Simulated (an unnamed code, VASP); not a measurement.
Cu2O in VASP and in the unnamed code

```
O Cu
1.0
     0.00000    2.54628    2.54628
     2.54628    0.00000    2.54628
     2.54628    2.54628    0.00000
O Cu
1 2
Direct
  0.00000 0.00000 0.00000
  0.25000 0.25000 0.25000
  0.75000 0.75000 0.75000
```

The cell was built by a generator and needn't be a form met in nature.

Alike in both runs: task single point; functional HSE06; k mesh 4 × 4 × 4; occupations fermi-dirac, width 0.02 eV; no spin polarisation.

|  | VASP | unnamed code |
| --- | --- | --- |
| version | VASP 6.6.1 | unnamed code |
| potentials or method | VASP PAW PBE potentials, release 64 (O, Cu) | plane waves, PAW |
| plane-wave cutoff (eV) | 520 | 420 |
| valence electrons in the cell | 28 | 44 |

The unnamed code gave:

```
pressure (GPa) : 2.4
```

What did VASP give for the same quantities?

Pressure (GPa): 2.7.

The two sets of potentials don't hold the same shells in valence. The unnamed code warned: «filled_band_counts_differ_across_k_points».

Caveats: the k mesh is coarse (spacing up to 0.53 Å⁻¹), so the values aren't converged, least of all with exact exchange; the PAW data sets were made with another functional, which shifts forces and pressure a little (VASP); the run has no spin polarisation.

Time and hardware:

- unnamed code: 5.7 s of wall time on 4 threads (processor not recorded), started by `dft run input.yaml --threads 4 --pin off --max-ram 3686MiB --backend cpu --events-out ev --progress --plain --runs-dir out`.

Each run was timed once on a shared host, so it is rough. A run may also have computed things that aren't shown. The unnamed code was a development build.
